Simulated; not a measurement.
Input for the program (plane-wave DFT, PAW):

```yaml
crystal:
  lattice:
    - [2.7716423257, 0.0, 0.0]
    - [-1.3858211628, 2.4003126643, 0.0]
    - [0.0, 0.0, 43.8846779393]
  atoms:
    - { symbol: Mo, position: [0.3333333333, 0.6666666667, 0.4624014559] }
    - { symbol: Mo, position: [0.6666666667, 0.3333333333, 0.3981154769] }
    - { symbol: "N", position: [0.0, 0.0, 0.4302584664] }
    - { symbol: Mo, position: [0.3333333333, 0.6666666667, 0.6018845231] }
    - { symbol: Mo, position: [0.6666666667, 0.3333333333, 0.5375985441] }
    - { symbol: "N", position: [0.0, 0.0, 0.5697415336] }
  periodic: [true, true, false]
basis:
  ecutwfc: 420
kpoints:
  mp_grid: { grid: [18, 18, 1] }
  band_path:
    path:
      - [0, 0, 0]
      - [0.5, 0, 0]
      - [0.3333333333333, 0.3333333333333, 0]
      - [0, 0, 0]
    npoints: 8
hamiltonian:
  xc: pbe
  dispersion: d3bj
scf:
  occupations: { method: gaussian, width: 0.1 }
output:
  forces: true
  stress: true
  eigenvalues: true
  write_density: true
  write_potential: true
  elf: true
  volumetric_format: npy
relax:
  adjacent_minimum: "off"
  f_tol: 0.01
  max_steps: 50
  constraints: [{ sites: [0, 3], fix: xy }]
```

Run as
```bash
dft run input.yaml --threads 2 --pin off --max-ram 5120MiB --backend cpu --events-out ev --progress --plain --runs-dir out
```

The calculation used an electronic-structure code, DFT PBE+D3(BJ), scalar-relativistic, plane waves, PAW.

Abridged output (final results; tables in files aren't shown):

```
WARN: The output density's exchange-correlation potential varies sharply where the density is thin. Do not read a vacuum level from v_tot or v_xc, or from such a field of the output density. On a cell that repeats whose density bears no net charge and no dipole along the vacuum's axis use v_es (v_loc + v_h of the components); under efield.dipole_correction with no amplitude use v_es + v_field, which holds any external_charges[].barrier, or the levels of the report's work_function block, which leave it out; under a non-zero efield.amplitude the vacuum is tilted and has no level; on a cell that repeats and bears such a dipole with no correction it is tilted too, and efield.dipole_correction wi ...
SCF converged after 2 iterations
Free energy (F): -20592.708405 eV
Harris-Foulkes:  -20592.708405 eV  (|F-HF|=1.72e-8)
Internal energy: -20592.680189 eV  (E = F + TS)
E sigma→0 (E₀):  -20592.694297 eV
Entropy (-TS):   -0.028216 eV (-4.703 meV/atom)
Fermi energy:    -5.059316 eV
--- Per-component energies (eV) ---
  E_band       = -1856.774269
  E_kinetic    = 2031.718533
  E_local      = -450045.317003  (includes V_loc(G=0)·N_el)
  E_nonlocal   = 663.136247
  E_hartree    = 223588.284408
  E_xc         = -854.261880
  E_vxc        = -1069.185342  (∫ρ·V_xc dr)
  E_paw        = -13059.606424  (= ΣΔE_a)
  E_vpaw       = -613.715000  (= ΣTr[D̂ρ^β])
  E_aug_tail   = 0.000413  (compensation charges beyond the density's cutoff)
  E_ewald      = 217086.040907
  E_disp       = -2.675389  (pairwise vdW)
  E_smearing   = -0.028216  (= −TS)
--- Forces (eV/Å), atoms counted from 1 ---
  atom   1  Mo     0.00000000     0.00000000     0.00130087
  atom   2  Mo     0.00000000     0.00000000    -0.00564468
  atom   3  N      0.00000000     0.00000000    -0.00179688
  atom   4  Mo     0.00000000     0.00000000     0.00564532
  atom   5  Mo     0.00000000     0.00000000    -0.00130097
  atom   6  N      0.00000000     0.00000000     0.00179633
--- 2D stress c σ (N/m, compression-positive) ---
        5.278053       0.000000       0.000000
        0.000000       5.278053       0.000000
        0.000000       0.000000       0.000000
  P = ½ c Tr σ = 5.2781 N/m
--- Band table (eV; the first three rows and the last of 37) ---
  k-point 0: bands = ["-66.6267", "-66.6013", "-66.5926", "-66.5419", "-41.1283", "-40.9458", "-40.7821", "-40.4657", "-40.0361", "-40.0361", "-39.9853", "-39.9853", "-39.9687", "-39.9687", "-39.9677", "-39.9677", "-22.0396", "-21.9652", "-13.0907", "-12.8606", "-9.6093", "-9.6093", "-9.5424", "-9.5424", "-9.4776", "-9.4664", "-7.6072", "-6.4528", "-6.4528", "-6.2796", "-6.2796", "-6.0820", "-6.0156", "-5.8343", "-5.5224", "-4.7931", "-4.7931", "-4.5258", "-4.5258", "-4.2490"]
  k-point 1: bands = ["-66.6204", "-66.5955", "-66.5869", "-66.5367", "-41.1173", "-40.9386", "-40.7765", "-40.4653", "-40.0735", "-40.0461", "-40.0255", "-40.0081", "-40.0071", "-39.9941", "-39.9774", "-39.9757", "-22.0048", "-21.9354", "-12.9993", "-12.7788", "-9.7823", "-9.7581", "-9.6051", "-9.5342", "-9.3828", "-9.3463", "-7.5999", "-6.7024", "-6.6507", "-6.3507", "-6.1754", "-6.0139", "-6.0054", "-5.6958", "-5.5704", "-4.9268", "-4.9110", "-4.5968", "-4.5655", "-4.1074"]
  k-point 2: bands = ["-66.6021", "-66.5788", "-66.5704", "-66.5216", "-41.0851", "-40.9183", "-40.7610", "-40.4670", "-40.1789", "-40.1385", "-40.1203", "-40.1189", "-40.0745", "-40.0193", "-40.0022", "-39.9987", "-21.9061", "-21.8506", "-12.7506", "-12.5596", "-10.2774", "-10.1622", "-9.6036", "-9.5258", "-9.1423", "-9.1234", "-7.6680", "-7.2415", "-7.0139", "-6.1706", "-6.0633", "-6.0523", "-5.8683", "-5.6985", "-5.4537", "-5.0350", "-5.0312", "-4.7139", "-4.6051", "-3.9119"]
  k-point 36: bands = ["-66.3800", "-66.3800", "-66.3627", "-66.3627", "-40.9900", "-40.9207", "-40.9207", "-40.9062", "-40.8611", "-40.8197", "-40.8197", "-40.8163", "-40.6028", "-40.6028", "-40.4538", "-40.4538", "-20.8466", "-20.8259", "-12.4258", "-12.4257", "-12.2110", "-12.2110", "-11.6902", "-11.6109", "-8.3741", "-7.5257", "-7.5257", "-6.5819", "-6.5819", "-6.5616", "-6.5333", "-5.0867", "-4.7920", "-4.7920", "-3.8848", "-3.8848", "-3.3075", "-3.3075", "-2.7929", "-2.3111"]
--- Relaxed structure (7 steps of the walk, 7 accepted, 0 SCFs on fresh bases) ---
  F+E_penalty+E_count = -20592.70840465 eV   max|allowed force component| = 5.645e-3 eV/Å
  cell:  # Å, volume = 291.9563 Å³
    - [2.77164232, 0.0, 0.0]
    - [-1.38582116, 2.40031266, 0.0]
    - [0.0, 0.0, 43.8846779393]
  atoms:
    - { symbol: Mo, position: [0.33333333, 0.66666666, 0.47222023] }
    - { symbol: Mo, position: [0.66666666, 0.33333333, 0.40774333] }
    - { symbol: N, position: [0.0, 0.0, 0.43919872] }
    - { symbol: Mo, position: [0.33333333, 0.66666666, 0.59225666] }
    - { symbol: Mo, position: [0.66666666, 0.33333333, 0.52777976] }
    - { symbol: N, position: [0.0, 0.0, 0.56080127] }
```

The relaxation met its thresholds.

It took 2.4 min on 2 threads of AMD EPYC 7R43 64-Core Processor (Zen 3), on a shared host, peak memory 0.75 GiB.